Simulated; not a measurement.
YRh, a known structure type with other elements, at an estimated volume

```
Y Rh
1.0
     3.59928    0.00000    0.00000
     0.00000    3.59928    0.00000
     0.00000    0.00000    3.59928
Y Rh
1 1
Cartesian
  1.7996 1.7996 1.7996
  0.0000 0.0000 0.0000
```

The numbers come from plane-wave PAW DFT: PBE, no spin polarisation, 420 eV, 9×9×9 Γ-centred k points, fermi-dirac occupations (width 0.1 eV). Nothing was relaxed.

(1) Are the atoms at rest?

(2) Metal or insulator?

(3) Is it stable against the elements?

(4) Describe some of the short contacts.

(5) Give the Bader charges.

Origin: a known structure type with other elements, at an estimated volume, so it need not be a known compound.

Results:

(1) The forces vanish by the symmetry of the sites.

(2) It is a metal, with about 0.47 states/eV a cell as the mean within 0.25 eV of the Fermi level, mostly Rh d (45 %) and Y d (37 %).

(3) -0.72 eV an atom against the elements' usual phases (free molecules for gases, crystals otherwise, with no correction for O₂ or N₂), so it is bound against them; other compounds may still compete. Relaxing would lower it.

(4) Y–Rh at 3.12 Å: least valence density 0.16 e/Å³ and ELF 0.16 there. Y–Y at 3.60 Å: least valence density 0.08 e/Å³ and ELF 0.11 there. Rh–Rh at 3.60 Å: least valence density 0.14 e/Å³ and ELF 0.37 there. Both are smooth PAW fields, read partly inside the augmentation spheres.

(5) Bader charges in e: Y +1.56, Rh -1.56. In the mean Y gives up most and Rh takes most.

Run time: the run behind this (2 atoms in its input) took 11 s of wall time on one thread (processor not recorded). The program was a development build.
